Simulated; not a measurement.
# Kick test of a cell of C

The cell was found from a structure generator's guess, not taken from experiment.

Computed with DFT PBE, scalar-relativistic, plane waves, PAW. Settings: cutoff 420 eV, Γ-centred mesh 8×8×8 on the computed 10-atom cell, Gaussian smearing of 0.02 eV; no spin polarisation.

The cell below (10 atoms, space group Fm-3m (No. 225)) is relaxed within its symmetry.

```cif
data_structure
_symmetry_space_group_name_H-M 'P 1'
_symmetry_Int_Tables_number 1
_cell_length_a 4.7334
_cell_length_b 4.7334
_cell_length_c 4.7334
_cell_angle_alpha 60.000
_cell_angle_beta 60.000
_cell_angle_gamma 60.000
_cell_volume 74.99
loop_
_atom_site_label
_atom_site_type_symbol
_atom_site_fract_x
_atom_site_fract_y
_atom_site_fract_z
_atom_site_occupancy
C1 C 0.25000 0.25000 0.25000 1
C2 C 0.88240 0.88240 0.88240 1
C3 C 0.88240 0.88240 0.35280 1
C4 C 0.88240 0.35280 0.88240 1
C5 C 0.35280 0.88240 0.88240 1
C6 C 0.64720 0.11760 0.11760 1
C7 C 0.11760 0.11760 0.64720 1
C8 C 0.11760 0.64720 0.11760 1
C9 C 0.11760 0.11760 0.11760 1
C10 C 0.75000 0.75000 0.75000 1
```

For the test it was strained at random (σ = 1.5 % a component), the atoms were moved at random (σ = 0.05 Å), and all was relaxed again on a coarse 4×4×4 mesh (in the run’s order of axes) with 0.10 eV smearing, with no symmetry imposed.

Question: Is the structure stable against such a distortion?

Answer: It returns, within 1 meV/atom of the unmoved cell on that mesh and with the same symmetry when read at 0.1 Å. No instability shows in this cell; modes of other wave vectors, which need another repeat, aren't tested. Another cell of C relaxed alike, in P6_3/mmc, lies 0.31 eV/atom lower, so this cell isn't the stable form at this level.

Wall-clock times, where recorded: PBE single point (10 atoms), 0.74 s; PBE cell relaxation (3 runs, 6 to 10 atoms), 6.1 to 31 s each. They ran on one thread of Intel Xeon 6975P-C (Granite Rapids). Launch command: `dft run input.yaml --threads 1 --pin off --max-ram 2560MiB --backend cpu --events-out ev --progress --plain --runs-dir out`. This isn't a like-for-like benchmark. The hosts were shared with other jobs. The program was a development build.
